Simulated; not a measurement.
## GdP (PbO-type structure)

Level of theory: DFT, PBE, scalar-relativistic, collinear spin; plane waves to 420 eV with PAW datasets, Γ-centred 8×8×10 mesh, 0.05 eV Gaussian smearing; PAW files: the program's generated set soft_2.

```yaml
crystal:
  lattice:
    - [5.03327, 0.00000, 0.00000]
    - [0.00000, 5.03327, 0.00000]
    - [0.00000, 0.00000, 3.49125]
  atoms:
    - { symbol: Gd, position: [0.50000, 0.00000, 0.36336] }
    - { symbol: Gd, position: [0.00000, 0.50000, 0.63664] }
    - { symbol: P, position: [0.00000, 0.00000, 0.00000] }
    - { symbol: P, position: [0.50000, 0.50000, 0.00000] }
```

This is a trial structure: such lanthanide and actinide compounds mostly take the rock-salt structure.

Magnetic state: ferromagnetic, site spin moments Gd 6.91; P -0.06 μB.

The geometry was relaxed with PBE and stays fixed; the gap of the first row includes a band path, the others are on their meshes. A negative pressure means that the level wants a smaller cell.

```tsv
level	k-mesh	gap (eV)	P (GPa)	largest spin moment (μB)	f electrons (Löwdin)
PBE	8×8×10	metal	0.0	6.91	7.17
```

**Question.** Give the gap, the largest spin moment and the pressure for PBEsol (8×8×10).

**Answer.** Gap zero (metallic), pressure -3.6 GPa, largest spin moment 6.91 μB.

**Reading the ladder.**

To first order a pressure P at this geometry moves the equilibrium volume by ΔV/V ≈ P/B0, with B0 = 54 GPa from PBE's equation of state: PBEsol −3.58/54.4 = −6.6 %, about 20.7 Å³/atom (from 22.11). These are estimates, not relaxations, and those over 6 % overshoot where the cell shrinks, since it stiffens.

No row holds spin–orbit coupling, which matters for elements this heavy.

Exchange splits the half-filled 4f shell away from the Fermi level; the metal comes from a small overlap of other bands, which can be the functional's gap error. The run wasn't fully tested for a lower electronic state.

Pressures are a third of the stress tensor's trace.

Time and hardware: 6 of the runs behind this (inputs of 4 atoms) took 22 s to 1.7 min of wall time each (median 88 s), on 2 threads of Arm Neoverse V2. Among them: PBEsol single point, 22 s; PBE fixed-volume relaxation (4 runs), 87 s to 1.7 min each. Launch command: `dft run input.yaml --threads 2 --pin off --max-ram 2662MiB --backend cpu --events-out ev --progress --plain --runs-dir out`. Each time covers all that its run computed. The hosts were shared with other jobs. The program was a development build.
